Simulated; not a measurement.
Level of theory: DFT PBE, scalar-relativistic, plane waves, PAW. All cells share a 420 eV cutoff and Γ-centred k meshes spaced at most about 0.3 Å⁻¹ (about 0.25 or finer for metals, 2π included). No spin polarisation.

These are static total energies at zero pressure.

Question: Order these relaxed structures of Mg3ZnTe by energy, lowest first, with the energy over the lowest of them.
A. Space group P6/mmm (No. 191), hexagonal, a = 6.141 Å, c = 5.634 Å. Mg is surrounded by 2 Te at 3.07 Å and 4 Mg at 3.07 Å; Zn has 2 Te at 2.82 Å and 12 Mg at 4.17 Å; Te is surrounded by 2 Zn at 2.82 Å and 6 Mg at 3.07 Å.
B. Space group P4/mmm (No. 123), tetragonal, a = 5.887 Å, c = 5.291 Å. Mg on a site of symmetry mmm has 2 Mg at 2.94 Å and 2 Te at 2.94 Å; Mg on a site of symmetry 4/mmm is surrounded by 2 Zn at 2.65 Å and 4 Mg at 2.94 Å; Zn has 2 Mg at 2.65 Å; Te has 4 Mg at 2.94 Å.
C. Space group Pm-3m (No. 221), cubic, a = 5.520 Å. Mg has 2 Te at 2.76 Å, 4 Zn at 3.90 Å and 8 Mg at 3.90 Å; Zn has 12 Mg at 3.90 Å (long against the sum of covalent radii); Te has 6 Mg at 2.76 Å.

Answer: B (0 meV/atom), A (13 meV/atom), C (140 meV/atom). Forms: B P4/mmm; A P6/mmm; C antiperovskite type, Pm-3m. Counting Mg or Zn atoms around Te (for each partner element, those within 1.25 times its shortest distance or 1.15 times the sum of covalent radii, where it is the nearest in units of that sum or under 1.3): B has Te 4; A has Te 8; C has Te 6. All come from invented guesses. The lowest form computed isn't among them: it has the antiperovskite type, space group Pm-3m (No. 221), 25.8 Å³/atom and lies 267 meV/atom below the best shown. Even the lowest of the cells shown lies +0.29 eV/atom against the elements.

For metals, differences of a few meV/atom aren't resolved. These runs have no spin–orbit coupling, which can matter for Te. Cells relaxed within their symmetry can be saddle points. Some structure types and database cells were kept out of the candidates from the start, so a known form may be missing.
